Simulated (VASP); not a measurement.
# CeO (F-43m) in VASP: notebook

The runs below take CeO through single point, with PBE+U.

All numbers are computed with VASP 6.6.1; they aren't measurements. Logs are shortened: lines on timing, memory, paths and dates and some standing lists are left out, and cuts for length are marked.

## Step 1: Starting point

It takes space group F-43m (No. 216, cubic). The conventional cell has a = 5.266 Å, b = 5.266 Å, c = 5.266 Å, α = 90.00°, β = 90.00°, γ = 90.00°. Ce (site symmetry -43m) has 4 O at 2.28 Å as nearest neighbours. O (site symmetry -43m) is surrounded by 4 Ce at 2.28 Å.

The cell comes from a database or a generator and needn't be the stable form of this composition.

## Step 2: Single point, PBE+U, collinear spin, ferromagnetic start

File INCAR:

```
SYSTEM = CeO
PREC = Accurate
ENCUT = 520
EDIFF = 1E-7
ISMEAR = 0
SIGMA = 0.05
LREAL = .FALSE.
LASPH = .TRUE.
NELM = 150
ALGO = Fast
ISIF = 2
LWAVE = .FALSE.
LCHARG = .FALSE.
ISPIN = 2
MAGMOM = 1 0
LORBIT = 11
LMAXMIX = 6
LDAU = .TRUE.
LDAUTYPE = 2
LDAUL = 3 -1
LDAUU = 5 0
LDAUJ = 0 0
LDAUPRINT = 1
GGA = PE
```

File KPOINTS:

```
regular mesh
0
G
  6 6 6
  0 0 0
```

File POSCAR:

```
CeO
1.0
    0.0000000000      2.6331826700      2.6331826700
    2.6331826700      0.0000000000      2.6331826700
    2.6331826700      2.6331826700      0.0000000000
Ce O
1 1
Direct
    0.0000000000      0.0000000000      0.0000000000
    0.2500000000      0.2500000000      0.2500000000
```

Potentials or basis: VASP PAW PBE potentials, release 64 (Ce, O).

On the command line:

```
$ cat potpaw_PBE.64/Ce/POTCAR potpaw_PBE.64/O/POTCAR > POTCAR
$ mpirun -np 1 vasp_std > vasp.out
```

OUTCAR:

```text
SYSTEM = CeO
   PREC = Accurate
   ENCUT = 520
   EDIFF = 1E-7
   ISMEAR = 0
   LREAL = .FALSE.
   LASPH = .TRUE.
   NELM = 150
   ISIF = 2
   ISPIN = 2
   LORBIT = 11
   GGA = PE

 ion  position               nearest neighbor table
   1  0.000  0.000  0.000-   2 2.28   2 2.28   2 2.28   2 2.28
   2  0.250  0.250  0.250-   1 2.28   1 2.28   1 2.28   1 2.28

  LATTYP: Found a face centered cubic cell.
 ALAT       =     5.2663653400

  Lattice vectors:

 A1 = (   0.0000000000,   2.6331826700,   2.6331826700)
 A2 = (   2.6331826700,   0.0000000000,   2.6331826700)
 A3 = (   2.6331826700,   2.6331826700,   0.0000000000)

Analysis of symmetry for initial positions (statically):
=====================================================================
 Subroutine PRICEL returns:
 Original cell was already a primitive cell.

 Routine SETGRP: Setting up the symmetry group for a
 face centered cubic supercell.

 Subroutine GETGRP returns: Found 24 space group operations
 (whereof 24 operations were pure point group operations)
 out of a pool of 48 trial point group operations.

The static configuration has the point symmetry T_d .

Analysis of symmetry for dynamics (positions and initial velocities):
=====================================================================
 Subroutine PRICEL returns:
 Original cell was already a primitive cell.

 Routine SETGRP: Setting up the symmetry group for a
 face centered cubic supercell.

 Subroutine GETGRP returns: Found 24 space group operations
 (whereof 24 operations were pure point group operations)
 out of a pool of 48 trial point group operations.

The dynamic configuration has the point symmetry T_d .

Analysis of structural, dynamic, and magnetic symmetry:
=====================================================================
 Subroutine PRICEL returns:
 Original cell was already a primitive cell.

 Routine SETGRP: Setting up the symmetry group for a
 face centered cubic supercell.

 Subroutine GETGRP returns: Found 24 space group operations
 (whereof 24 operations were pure point group operations)
 out of a pool of 48 trial point group operations.

The overall configuration has the point symmetry T_d .

 Subroutine INISYM returns: Found 24 space group operations
 (whereof 24 operations are pure point group operations),
 and found     1 'primitive' translations

[... 178 lines left out ...]
  energy without entropy =      -14.29409187  energy(sigma->0) =      -14.29554551

 E-fermi :   8.9370     XC(G=0): -10.7295

 val. band max:        8.9043056212   @ k =   0.3333   0.1667   0.0000
 cond. band min:       8.9538888553   @ k =   0.3333   0.0000   0.0000
 fundamental gap:      0.0495832341
 Fermi energy:         8.9370427515

 spin component 1

 k-point     1 :       0.0000    0.0000    0.0000
  band No.  band energies     occupation
      1     -26.8811      1.00000
      2     -11.2188      1.00000
      3      -9.0329      1.00000
      4      -9.0329      1.00000
      5      -9.0329      1.00000
      6       2.0349      1.00000
      7       2.0349      1.00000
      8       2.0349      1.00000
      9       5.7116      1.00000
     10      10.3436      0.00000
     11      10.3437      0.00000
     12      10.3439      0.00000
[... 242 lines left out ...]
  band No.  band energies     occupation
      1     -26.5467      1.00000
      2     -13.4546      1.00000
      3      -9.9520      1.00000
      4      -9.7121      1.00000
      5      -7.1436      1.00000
      6       2.2460      1.00000
      7       3.4712      1.00000
      8       3.8150      1.00000
      9       6.7734      1.00000
     10       8.4521      1.00000
     11       9.0982      0.00000
     12      10.7308      0.00000
     13      10.7833      0.00000
     14      11.1452      0.00000
 Fermi energy:         8.9370427515

 spin component 2

 k-point     1 :       0.0000    0.0000    0.0000
  band No.  band energies     occupation
      1     -26.4770      1.00000
      2     -11.1871      1.00000
      3      -8.6859      1.00000
      4      -8.6859      1.00000
      5      -8.6859      1.00000
      6       2.0574      1.00000
      7       2.0574      1.00000
      8       2.0574      1.00000
      9       7.2163      1.00000
     10      10.8328      0.00000
     11      10.8328      0.00000
     12      10.8328      0.00000
[... 243 lines left out ...]
      1     -26.1297      1.00000
      2     -13.3887      1.00000
      3      -9.6241      1.00000
      4      -9.3875      1.00000
      5      -6.9210      1.00000
      6       2.3899      1.00000
      7       3.5262      1.00000
      8       3.8228      1.00000
      9       8.8151      0.99972
     10       9.0182      0.01085
     11      11.0212      0.00000
     12      11.1629      0.00000
     13      11.2669      0.00000
     14      11.4648      0.00000

------------------------ aborting loop because EDIFF is reached ----------------------------------------

  FORCE on cell =-STRESS in cart. coord.  units (eV):
  Direction    XX          YY          ZZ          XY          YZ          ZX
  --------------------------------------------------------------------------------------
  -------------------------------------------------------------------------------------
  Total        5.0904636      5.0904636      5.0904636     -0.0000000      0.0000000     -0.0000000
  in kB      223.3546303    223.3546303    223.3546303     -0.0000000      0.0000000     -0.0000000
  external PRESSURE =     223.3546303 kB  Pullay stress =       0.0000000 kB

 VOLUME and BASIS-vectors are now :
 -----------------------------------------------------------------------------
  energy-cutoff  :      520.00
  volume of cell :       36.52
      direct lattice vectors                 reciprocal lattice vectors
     0.000000000  2.633182670  2.633182670    -0.189884282  0.189884282  0.189884282
     2.633182670  0.000000000  2.633182670     0.189884282 -0.189884282  0.189884282
     2.633182670  2.633182670  0.000000000     0.189884282  0.189884282 -0.189884282

 POSITION                                       TOTAL-FORCE (eV/Angst)
 -----------------------------------------------------------------------------------
      0.00000      0.00000      0.00000        -0.000000      0.000000     -0.000000
      1.31659      1.31659      1.31659         0.000000     -0.000000      0.000000
 -----------------------------------------------------------------------------------
    total drift:                                0.000000      0.000000      0.000000

  FREE ENERGIE OF THE ION-ELECTRON SYSTEM (eV)
  ---------------------------------------------------
  free  energy   TOTEN  =       -14.2969991534 eV

  energy  without entropy=      -14.2940918747  energy(sigma->0) =      -14.29554551

 total charge

# of ion       s       p       d       f       tot
--------------------------------------------------
    1        2.050   5.746   1.025   1.013   9.834
    2        1.584   3.473   0.000   0.000   5.057
--------------------------------------------------
tot          3.633   9.219   1.025   1.013  14.891

 magnetization (x)

# of ion       s       p       d       f       tot
--------------------------------------------------
    1       -0.005   0.004   0.095   0.804   0.898
    2       -0.005  -0.036   0.000   0.000  -0.041
--------------------------------------------------
tot         -0.009  -0.032   0.095   0.804   0.858
```

stdout:

```text
POSCAR found type information on POSCAR CeO
 POSCAR found :  2 types and       2 ions
 scaLAPACK will be used
 LDA part: xc-table for (Slater+PW92), standard interpolation
 POSCAR, INCAR and KPOINTS ok, starting setup
 FFT: planning ... GRIDC
 FFT: planning ... GRID_SOFT
 FFT: planning ... GRID
 WAVECAR not read
 entering main loop
```

It took 90 s on 1 thread of Intel Xeon 6975P-C (Granite Rapids), shared host; peak memory 0.18 GiB.

What came out:

* Free energy: -14.2970 eV
* Pressure: 22.3 GPa
* Band gap on the k mesh: none (metal or under the smearing width)
* Net moment: 0.96 μB per cell
* Site moments: Ce +0.90; O -0.04 μB
* Valence electrons inside the program's atomic spheres: Ce 9.83; O 5.06

Levels at points of the mesh, in eV from the Fermi level:
Spin up:
```
           k point  band 5  band 6  band 7  band 8  band 9  band 10  band 11  band 12  band 13  band 14
(0.00, 0.00, 0.00)  -17.97   -6.90   -6.90   -6.90   -3.23     1.41     1.41     1.41     2.36     2.36
(0.50, 0.00, 0.00)  -17.02   -6.25   -6.25   -5.48   -2.42     1.23     1.43     1.91     2.97     2.97
(0.50, 0.50, 0.00)  -16.37   -7.27   -4.95   -4.95   -0.63     0.80     1.77     1.79     1.87     2.19
```
Spin down:
```csv
k point,band 5,band 6,band 7,band 8,band 9,band 10,band 11,band 12,band 13,band 14
"(0.00, 0.00, 0.00)",-17.62,-6.88,-6.88,-6.88,-1.72,1.90,1.90,1.90,2.69,2.69
"(0.50, 0.00, 0.00)",-16.81,-6.24,-6.24,-5.31,0.02,1.57,1.70,1.70,3.17,3.17
"(0.50, 0.50, 0.00)",-16.16,-7.15,-4.95,-4.95,-0.26,0.15,2.15,2.25,2.25,2.54
```

Eigenvalues of the final occupation matrices:
```tsv
site	spin	trace	eigenvalues
site 1 f	1	0.91	0.01 0.01 0.01 0.02 0.02 0.02 0.82
site 1 f	2	0.11	0.01 0.01 0.01 0.01 0.01 0.01 0.04
```

Caveat: the magnetic or orbital state may not be the lowest; spin-orbit coupling is left out, which moves the levels of the heavy elements. The state reached can hang on the start; a lower one may exist.

## Step 3: Single point, PBE+U, collinear spin, antiferromagnetic start

File INCAR:

```
SYSTEM = CeO
PREC = Accurate
ENCUT = 520
EDIFF = 1E-6
ISMEAR = 0
SIGMA = 0.05
LREAL = .False.
LASPH = .True.
NELM = 100
ALGO = Normal
ISIF = 2
LWAVE = .False.
LCHARG = .False.
ISPIN = 2
MAGMOM = 1 -1 0 0
LORBIT = 11
LMAXMIX = 6
LDAU = .True.
LDAUTYPE = 2
LDAUL = 3 -1
LDAUU = 5 0
LDAUJ = 0 0
LDAUPRINT = 1
GGA = PE
NBANDS = 30
```

File KPOINTS:

```
regular mesh
0
Gamma
  6 6 6
  0 0 0
```

File POSCAR:

```
CeO
1.0
    5.2663653400      2.6331826700      2.6331826700
    2.6331826700      5.2663653400      2.6331826700
    2.6331826700      2.6331826700      5.2663653400
Ce O
2 2
Direct
    0.0000000000      0.0000000000      0.0000000000
    0.5000000000      0.5000000000      0.5000000000
    0.1250000000      0.1250000000      0.1250000000
    0.6250000000      0.6250000000      0.6250000000
```

Potentials or basis: VASP PAW PBE potentials, release 64 (Ce, O).

On the command line:

```
$ cat potpaw_PBE.64/Ce/POTCAR potpaw_PBE.64/O/POTCAR > POTCAR
$ mpirun -np 1 vasp_std > vasp.out
```

Wall time 5.9 min (1 thread of Intel Xeon 6975P-C (Granite Rapids), shared host); peak memory 0.47 GiB.

Results (log left out):

```yaml
Free_energy: -29.1291 eV
Pressure: 25.3 GPa
Band_gap_on_the_k_mesh: none (metal or under the smearing width)
Net_moment: 0.00 μB per cell
Site_moments: Ce +1.05, -1.05; O +0.01, -0.01 μB
Valence_electrons_inside_the_program's_atomic_spheres: Ce 9.87; O 5.07
```

Stress tensor (GPa, compression positive):
```
25.26  0.16  0.16
 0.16 25.26  0.16
 0.16  0.16 25.26
```

Levels at points of the mesh, in eV from the Fermi level:
Spin up:
```csv
k point,band 15,band 16,band 17,band 18,band 19,band 20,band 21,band 22
"(0.00, 0.00, 0.00)",-6.26,-5.42,-3.20,-1.00,0.31,1.55,1.67,1.67
"(0.50, 0.00, 0.00)",-5.45,-5.36,-2.46,-0.63,0.03,0.60,0.93,2.06
"(0.50, 0.50, 0.00)",-4.95,-4.95,-2.61,-0.68,0.28,0.74,1.62,1.76
"(0.50, 0.50, 0.50)",-6.50,-6.41,-3.00,0.00,0.32,1.35,1.35,1.68
```
Spin down:
```tsv
k point	band 14	band 15	band 16	band 17	band 18	band 19	band 20	band 21	band 22	band 23
(0.00, 0.00, 0.00)	-6.26	-6.26	-5.42	-3.20	-1.00	0.31	1.55	1.67	1.67	2.05
(0.50, 0.00, 0.00)	-5.59	-5.45	-5.36	-2.46	-0.63	0.03	0.60	0.93	2.06	2.17
(0.50, 0.50, 0.00)	-5.41	-4.95	-4.95	-2.61	-0.68	0.28	0.74	1.62	1.76	1.77
(0.50, 0.50, 0.50)	-6.52	-6.50	-6.41	-3.00	0.00	0.32	1.35	1.35	1.68	1.68
```

Eigenvalues of the final occupation matrices:
| site | spin | trace | eigenvalues |
| --- | --- | --- | --- |
| site 1 f | 1 | 1.02 | 0.01 0.01 0.01 0.01 0.02 0.02 0.94 |
| site 1 f | 2 | 0.09 | 0.01 0.01 0.01 0.01 0.01 0.01 0.04 |
| site 2 f | 1 | 0.09 | 0.01 0.01 0.01 0.01 0.01 0.01 0.04 |
| site 2 f | 2 | 1.02 | 0.01 0.01 0.01 0.01 0.02 0.02 0.94 |

Caveat: the magnetic or orbital state may not be the lowest; spin-orbit coupling is left out, which moves the levels of the heavy elements. The state reached can hang on the start; a lower one may exist.

## Step 4: Single point, PBE+U, collinear spin, ferrimagnetic start

File INCAR:

```
SYSTEM = CeO
ALGO = Normal ; EDIFF = 1E-6
ENCUT = 520 ; GGA = PE
ISIF = 2 ; ISMEAR = 0
ISPIN = 2 ; LASPH = .True.
LCHARG = .False. ; LDAU = .True.
LDAUJ = 0 0 ; LDAUL = 3 -1
LDAUPRINT = 1 ; LDAUTYPE = 2
LDAUU = 5 0 ; LMAXMIX = 6
LORBIT = 11 ; LREAL = .False.
LWAVE = .False. ; MAGMOM = 1 -0.5 0 0
NBANDS = 30 ; NELM = 150
PREC = Accurate ; SIGMA = 0.05
```

File KPOINTS:

```
k-points
0
Gamma
  6 6 6
  0 0 0
```

File POSCAR:

```
CeO
1.0
    0.0000000000      2.6331826700      2.6331826700
    2.6331826700      0.0000000000      2.6331826700
    5.2663653400      5.2663653400      0.0000000000
Ce O
2 2
Direct
    0.0000000000      0.0000000000      0.0000000000
    0.0000000000      0.0000000000      0.5000000000
    0.2500000000      0.2500000000      0.1250000000
    0.2500000000      0.2500000000      0.6250000000
```

On the command line:

```
$ cat potpaw_PBE.64/Ce/POTCAR potpaw_PBE.64/O/POTCAR > POTCAR
$ mpirun -np 1 vasp_std > vasp.out
```

It took 3 min on 1 thread of Intel Xeon 6975P-C (Granite Rapids), shared host; peak memory 0.3 GiB.

The run converged. Its results:

```yaml
Free_energy: -29.1491 eV
Pressure: 25.4 GPa
Band_gap_on_the_k_mesh: none (metal or under the smearing width)
Net_moment: 1.98 μB per cell
Site_moments: Ce +1.10, +0.81; O -0.02, -0.04 μB
Valence_electrons_inside_the_program's_atomic_spheres: Ce 9.87, 9.86; O 5.07
```

Levels at points of the mesh, in eV from the Fermi level:
Spin up:
| k point | band 15 | band 16 | band 17 | band 18 | band 19 | band 20 | band 21 | band 22 | band 23 | band 24 |
| --- | --- | --- | --- | --- | --- | --- | --- | --- | --- | --- |
| (0.00, 0.00, 0.00) | -6.20 | -5.47 | -3.39 | -2.40 | -0.70 | 0.62 | 1.55 | 1.62 | 1.62 | 1.90 |
| (0.50, 0.00, 0.00) | -4.89 | -4.89 | -2.63 | -2.43 | -0.66 | 0.70 | 0.81 | 1.58 | 1.74 | 1.76 |
| (0.00, 0.00, 0.50) | -6.44 | -6.36 | -3.06 | -2.57 | 0.14 | 0.88 | 1.33 | 1.33 | 1.64 | 1.64 |
| (0.50, 0.00, 0.50) | -5.43 | -5.36 | -2.48 | -2.28 | -0.60 | 0.03 | 0.72 | 1.08 | 2.01 | 2.16 |
Spin down:
| k point | band 15 | band 16 | band 17 | band 18 | band 19 | band 20 |
| --- | --- | --- | --- | --- | --- | --- |
| (0.00, 0.00, 0.00) | -6.19 | -5.24 | -1.74 | 0.29 | 1.91 | 1.95 |
| (0.50, 0.00, 0.00) | -4.89 | -4.89 | -0.49 | 0.24 | 0.51 | 1.91 |
| (0.00, 0.00, 0.50) | -6.38 | -6.31 | -0.55 | 0.26 | 1.63 | 1.63 |
| (0.50, 0.00, 0.50) | -5.30 | -5.27 | -0.41 | 0.19 | 0.54 | 0.90 |

Eigenvalues of the final occupation matrices:
```csv
site,spin,trace,eigenvalues
site 1 f,1,1.02,0.01 0.01 0.01 0.01 0.02 0.02 0.94
site 1 f,2,0.09,0.01 0.01 0.01 0.01 0.01 0.01 0.03
site 2 f,1,0.99,0.01 0.01 0.01 0.01 0.01 0.01 0.93
site 2 f,2,0.12,0.01 0.01 0.01 0.01 0.02 0.02 0.05
```

Caveat: the magnetic or orbital state may not be the lowest; spin-orbit coupling is left out, which moves the levels of the heavy elements. The state reached can hang on the start; a lower one may exist.

## Step 5: The runs side by side

| spin | supercell matrix | gap on the mesh (eV) | pressure (GPa) | moment (μB) |
| --- | --- | --- | --- | --- |
| collinear, ferromagnetic start | - | none | 22.3 | 0.96 |
| collinear, antiferromagnetic start | [0, 1, 1, 1, 0, 1, 1, 1, 0] | none | 25.3 | 0.00 |
| collinear, ferrimagnetic start | [1, 0, 0, 0, 1, 0, 0, 0, 2] | none | 25.4 | 1.98 |

Alike in all rows: task single point; level PBE+U; potentials or basis VASP PAW PBE potentials, release 64 (Ce, O); Ce f U = 5 eV; cell as given; k mesh 6 × 6 × 6; cutoff (eV) 520; smearing gaussian 0.05 eV.

Every run on the cell as given and a fine mesh finds a metal.

Caveats: the magnetic or orbital state may not be the lowest; spin-orbit coupling is left out, which moves the levels of the heavy elements.

Total energies depend on the potentials used, so only differences within one code and one set of settings carry meaning.
